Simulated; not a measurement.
KCl (CsCl type), relaxed with r2SCAN: the symmetry is Pm-3m (No. 221, cubic); conventional cell a = 3.771 Å, 26.82 Å³ an atom. K has 8 Cl at 3.27 Å; Cl has 8 K at 3.27 Å. The cell was then strained (x, y and z are the cube axes), with the atoms relaxed again; stress is positive in compression. No spin polarisation and no zero-point or thermal motion; the cell was built from a prototype and may be hypothetical.

- Uniaxial +1.81 % along z, other directions held: r2SCAN's stress changes by -0.94 GPa along the strain and -0.11 GPa across it.
- Epitaxial strain of -1.2 % in the (001) plane: the free normal strain is +0.33 % and the in-plane stress changes by +0.75 GPa.

**Question.** Estimate C₁₁, C₁₂ and the bulk modulus from the uniaxial step.

**Answer.** With compression positive, C₁₁ ≈ −Δσ∥/ε = (+0.94)/(+0.0181) = 52 GPa and C₁₂ ≈ (+0.11)/(+0.0181) = 6 GPa; B = (C₁₁ + 2C₁₂)/3 = 21 GPa. A one-sided step carries third-order terms: it reads low by some per cent.

**Question.** What do the film's normal strain and stress say about the elastic constants?

**Answer.** ε⊥/ε∥ = (+0.0033)/(-0.0120) = -0.27, which linear elasticity sets to −2C₁₂/C₁₁ = -0.23 from the uniaxial step. The biaxial modulus is M = −Δσ/ε∥ = 62 GPa (C₁₁ + C₁₂ − 2C₁₂²/C₁₁ = 57 GPa).

**Question.** How much elastic energy does the film store, with 26.82 Å³ an atom?

**Answer.** u = M ε∥² = −Δσ ε∥ = -0.75 × (-0.0120) = 0.0090 GPa, and 1 GPa Å³ is 6.2415 meV: 1.51 meV an atom. The total energies of the two runs differ by 1.45 meV an atom.

Run times: 7 timed runs behind this (inputs of 2 atoms) needed 5.9 to 27 s of wall time each (median 9.7 s), on 2 to 4 threads of Intel Xeon at 2.5 GHz (Skylake/Cascade Lake), where recorded. Among them: r2SCAN single point (3 runs), 6.4 to 9.7 s each on 2 to 4 threads; r2SCAN relaxation, 27 s on 2 threads. Each time covers all that its run computed. Some hosts were shared with other jobs. The program was a development build.
